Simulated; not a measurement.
Is this Li2Be structure a true minimum?

All numbers below come from DFT PBE, scalar-relativistic, plane waves, PAW. Settings: cutoff 420 eV, Γ-centred mesh 12×12×18 on the computed 3-atom cell, Gaussian smearing of 0.10 eV; no spin polarisation.

The cell below (3 atoms, P6/mmm (No. 191)) is relaxed within its symmetry. It is a trial structure, and others of Li2Be can lie lower.

```xyz
3
Lattice="4.3449 0.0000 0.0000 -2.1724 3.7628 0.0000 0.0000 0.0000 2.3518" Properties=species:S:1:pos:R:3 pbc="T T T"
Li    0.0000    2.5085    1.1759
Li    2.1724    1.2543    1.1759
Be    0.0000    0.0000    0.0000
```

For the test a repeat of it with 6 atoms was strained at random by about 1.5 %, the atoms were moved at random (σ = 0.10 Å), and all was relaxed without symmetry on a coarse k mesh with 0.1 eV smearing.

For metals, differences of a few meV/atom aren't resolved.

**Question.** Is the structure stable against such a distortion?

**Answer.** It returns to P6/mmm (No. 191), within 1 meV/atom of the start's energy. So it is a local minimum, stable against the distortions that fit this cell and this draw; softer or longer ones aren't excluded.

Cost: 3 runs of about 1.5 core-minutes in all, on Arm Neoverse V2 (shared hosts).